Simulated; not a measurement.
## Polymorphs of ZrTe₃Pd

The calculation used DFT PBE, scalar-relativistic, plane waves, PAW. All cells share a 420 eV cutoff and Γ-centred k meshes spaced at most about 0.3 Å⁻¹ (about 0.25 or finer for metals, 2π included). No spin polarisation.

Energies over the elements count from the elements' standard structures at the same level, with no fitted energy shifts.

These are static total energies at zero pressure. Only the structures computed here compete, so a lower one can exist. For metals, differences of a few meV/atom aren't resolved. No dispersion correction is applied, so the spacing and binding between layers, chains or molecules are poorly described (P-3m1, P3m1), and this can change margins and order among such cells. Spin–orbit coupling, which can matter for Te, is left out. The reference form of Te is held partly by dispersion forces, which this level lacks.

Invented guesses were relaxed alike, and ends that match in structure were merged. ΔE counts from the first row. Coordination counts Te atoms around Pd and Zr (those within 1.25 times the shortest such distance or 1.15 times the sum of covalent radii; a plus sign parts nearer from farther groups).

| # | reached from | type and space group | atoms | Å³/atom | coordination | ΔE (meV/atom) | gap on mesh (eV) |
| --- | --- | --- | --- | --- | --- | --- | --- |
| 1 | a cell proposed by chemical analogy | P2_1/m (No. 11) | 10 | 26.5 | Zr 8, Pd 3+2 | 0 | 0.00 |
| 2 | a cell proposed by chemical analogy | P-3m1 (No. 164) | 10 | 26.9 | Zr 6, Pd 6 | 8 | 0.00 |
| 3 | a cell proposed by chemical analogy | Cmcm (No. 63) | 10 | 25.4 | Zr 8, Pd 6 | 53 | 0.00 |
| 4 | a cell proposed by chemical analogy | R-3 (No. 148) | 10 | 27.6 | Zr 6, Pd 6 | 59 | 0.00 |
| 5 | LiOsO3 type (R-3c) | R-3c (No. 167) | 10 | 24.0 | Zr 3+6, Pd 6 | 120 | 0.00 |
| 6 | a cell proposed by chemical analogy | P3m1 (No. 156) | 5 | 29.9 | Zr 6, Pd 3 | 132 | 0.00 |

The lowest: Space group P2_1/m (No. 11), monoclinic, a = 6.253 Å, b = 3.992 Å, c = 10.986 Å, β = 104.9°. Zr is surrounded by 6 Te at 2.96–3.03 Å, 1 Pd at 2.98 Å and 2 Te at 3.27–3.37 Å; Te on its first site is surrounded by 2 Pd at 2.69 Å, 2 Zr at 3.03 Å and 2 Te at 3.11–3.15 Å; Te on its second site is surrounded by 1 Pd at 2.73 Å, 2 Zr at 3.00 Å, 2 Pd at 3.04 Å and 2 Te at 3.11–3.15 Å; Te on its third site is surrounded by 2 Zr at 2.96 Å and 2 Zr at 3.27–3.37 Å; Pd has 3 Te at 2.69–2.73 Å, 2 Pd at 2.79 Å, 1 Zr at 2.98 Å and 2 Te at 3.04 Å. Its energy over the elements is −0.63 eV/atom. Whether it is stable depends on the other phases of the system, which aren't compared here. An observed structure of this formula, if there is one, may be missing.

```xyz
10
Lattice="6.2534 0.0000 0.0000 0.0000 3.9921 0.0000 -2.8197 0.0000 10.6177" Properties=species:S:1:pos:R:3 pbc="T T T"
Zr    0.2292    2.9941    3.6550
Zr    3.2045    0.9980    6.9627
Te    1.8613    0.9980    2.0654
Te    5.0072    0.9980    1.9632
Te    1.5724    2.9941    8.5523
Te   -1.5735    2.9941    8.6545
Te    0.1339    0.9980    5.8405
Te    3.2997    2.9941    4.7772
Pd    2.7641    0.9980    9.9114
Pd    0.6695    2.9941    0.7063
```

The second: Space group P-3m1 (No. 164), trigonal, a = 4.054 Å, c = 18.873 Å. Zr has 6 Te at 2.92–2.94 Å and 1 Pd at 3.32 Å; Te on its first site is surrounded by 3 Pd at 2.70 Å; Te on its second site has 3 Zr at 2.94 Å; Pd on its first site has 6 Te at 2.70 Å; 2 more sites not described. Counting Te atoms around Pd and Zr, the first has Zr 8, Pd 3+2 and the second has Zr 6, Pd 6. Cells relaxed within their symmetry can be saddle points.

Space group P-3m1 (No. 164). a = 4.054 Å, b = 4.054 Å, c = 18.873 Å, α = 90.00°, β = 90.00°, γ = 120.00°
| atom | site | symmetry | x | y | z |
| --- | --- | --- | --- | --- | --- |
| Zr | 2c | 3m. | 0.0000 | 0.0000 | 0.8241 |
| Te | 2d | 3m. | 0.3333 | 0.6667 | 0.4281 |
| Te | 2d | 3m. | 0.3333 | 0.6667 | 0.7299 |
| Te | 2d | 3m. | 0.6667 | 0.3333 | 0.9169 |
| Pd | 1b | -3m. | 0.0000 | 0.0000 | 0.5000 |
| Pd | 1a | -3m. | 0.0000 | 0.0000 | 0.0000 |

Some structure types and database cells were kept out of the candidates from the start, so a known form may be missing.
